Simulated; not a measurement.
## How far is PAW off for HgS?

```xyz
2
Lattice="0.0000 2.7832 2.7832 2.7832 0.0000 2.7832 2.7832 2.7832 0.0000" Properties=species:S:1:pos:R:3 pbc="T T T"
Hg    0.0000    0.0000    0.0000
S     2.7832    2.7832    2.7832
```

Atom numbers follow the list: Hg1, S2.

The cell was built from the rocksalt type and relaxed in the same program, and has space group Fm-3m; it needn't be a known or the stable phase.

Spin–orbit coupling is left out, though it moves levels of the heavy atoms by tenths of an eV or more.

Levels of theory: DFT, r2SCAN, PAW with the program's default frozen-core files, scalar-relativistic; DFT, r2SCAN, all-electron LAPW, scalar-relativistic.

For PAW: a Γ-centred 14×14×14 k mesh, Fermi–Dirac smearing of 0.05 eV, cutoff 500 eV, no spin polarisation; the PAW files were made with PBE, and the program remakes their frozen cores for this functional. LAPW targets a basis error of 0.5 meV/atom. The runs share mesh, smearing and spin set-up. Plane-wave (PAW) pressures include the program's estimate of the Pulay term.

Stress and pressure are positive in compression.

Levels count from the Fermi level.

PAW results:

```json
{"quantity": "pressure (GPa)", "PAW": "-1.85"}
{"quantity": "highest filled level at L (eV)", "PAW": "-5.019"}
{"quantity": "lowest empty level at L (eV)", "PAW": "0.111"}
{"quantity": "highest filled level at Γ (eV)", "PAW": "-0.503"}
{"quantity": "lowest empty level at Γ (eV)", "PAW": "10.035"}
{"quantity": "highest filled level at X (eV)", "PAW": "-1.440"}
{"quantity": "lowest empty level at X (eV)", "PAW": "7.035"}
```

Task: What does all-electron LAPW give for the same quantities?

Result: 
| quantity | LAPW |
| --- | --- |
| pressure (GPa) | -1.84 |
| highest filled level at L (eV) | -5.020 |
| lowest empty level at L (eV) | 0.112 |
| highest filled level at Γ (eV) | -0.504 |
| lowest empty level at Γ (eV) | 10.036 |
| highest filled level at X (eV) | -1.441 |
| lowest empty level at X (eV) | 7.036 |

Cost: of two timed runs behind this (inputs of 2 atoms), the shorter needed 13 s of wall time and the longer 34 s, on one thread (processor not recorded). The program was a development build.
